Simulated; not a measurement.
# HRh: stable or not

The cell was found from a structure generator's guess, not taken from experiment.

These are results of DFT PBE, scalar-relativistic, plane waves, PAW, not measurements. Settings of the last relaxation (2-atom cell): 420 eV, 22×22×22 k points, Gaussian smearing of 0.10 eV, collinear spin.

```xyz
2
Lattice="0.0000 2.0755 2.0755 2.0755 0.0000 2.0755 2.0755 2.0755 0.0000" Properties=species:S:1:pos:R:3 pbc="T T T"
H     0.0000    0.0000    0.0000
Rh    3.1133    3.1133    3.1133
```

Formation energies are uncorrected and refer to the elements' standard structures at the same level (H₂ as a molecule).

Problem. These tests were run: energy against the elements; phonons at Γ. What do they show?

Solution.

```csv
test,result
energy against the elements,+0.09 eV/atom
phonons at Γ,lowest optical mode 1027 cm⁻¹
```

It fails one test: energy against the elements. It may still be a metastable minimum.

With hydrogen, zero-point motion can shift formation energies by some tens of meV/atom. Another magnetic order may lie lower. The run for the phonons used a 22×22×22 k mesh and Gaussian smearing of 0.20 eV. The cell carries site moments Rh 0.4 μB.

Wall-clock times, where recorded: PBE single point (2 runs, 2 atoms), 0.74 to 3.3 s each; PBE cell relaxation (2 runs, 2 atoms), 4 to 89 s each; PBE phonon run, 2.5 min. They ran on one thread of Arm Neoverse V1. The times give a sense of scale, and aren't a controlled comparison. The hosts were shared with other jobs. The program was a development build.
